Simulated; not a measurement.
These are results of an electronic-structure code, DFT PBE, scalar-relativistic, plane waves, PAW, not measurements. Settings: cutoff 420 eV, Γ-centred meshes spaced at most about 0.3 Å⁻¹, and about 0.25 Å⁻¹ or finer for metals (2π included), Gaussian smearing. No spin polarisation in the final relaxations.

These are static total energies at zero pressure.

Two relaxed structures of CdGa2O3:

A.

```xyz
6
Lattice="2.9849 1.7233 2.7536 -2.9849 1.7233 2.7536 0.0000 -3.4466 2.7536" Properties=species:S:1:pos:R:3 pbc="T T T"
Cd    0.0000    0.0000    0.0000
Ga    0.0000    0.0000    5.6164
Ga    0.0000    0.0000    2.6443
O    -1.4924    0.8617    1.3768
O     1.4924    0.8617    1.3768
O     0.0000   -1.7233    1.3768
```

B.

```xyz
6
Lattice="2.6543 -4.7029 0.0000 2.6543 4.7029 0.0000 0.0000 0.0000 3.4255" Properties=species:S:1:pos:R:3 pbc="T T T"
Cd    2.6543    0.0000    0.0000
Ga    1.3272    2.3515    1.7128
Ga    1.3272   -2.3515    1.7128
O     2.6543    2.0739    0.0000
O     2.6543   -2.0739    0.0000
O     0.0000    0.0000    1.7128
```

Question: Which is lower in energy, and by how much?

Answer: A is lower, by 0.32 eV/atom. A has space group R-3m (No. 166), 14.2 Å³/atom and no gap on its mesh; B has space group Cmmm (No. 65), 14.3 Å³/atom and no gap. Counting O atoms around Cd and Ga (those within 1.25 times the shortest such distance or 1.15 times the sum of covalent radii; a plus sign parts nearer from farther groups), A has Cd 6, Ga 3 and B has Cd 2, Ga 4+2. In A, Cd is surrounded by 6 O at 2.21 Å and 2 Ga at 2.64 Å; around Ga lie 3 O at 2.14 Å and 1 Cd at 2.64 Å; O is surrounded by 2 Ga at 2.14 Å and 2 Cd at 2.21 Å. In B, Cd has 2 O at 2.07 Å; Ga is surrounded by 4 O at 2.18 Å, 2 Ga at 2.65 Å and 2 O at 2.70 Å; O on a site of symmetry m2m has 1 Cd at 2.07 Å and 4 Ga at 2.18 Å; 1 more site not described. Both come from invented guesses. A third cell relaxed alike, in P-4m2, lies 100 meV/atom below the lower of the two.

A magnetic state wasn't ruled out in cells without spin, among them R-3m, Cmmm. Cells relaxed within their symmetry can be saddle points.

Time and hardware: 3 of the runs behind this (PBE cell relaxation; inputs of 6 atoms) needed 2.2 to 4.6 min of wall time each, on one thread of Intel Xeon at 2.7 GHz. Launch command: `dft run input.yaml --threads 1 --pin off --max-ram 2560MiB --backend cpu --events-out ev --progress --plain --runs-dir out`. The hosts were shared with other jobs. The program was a development build.
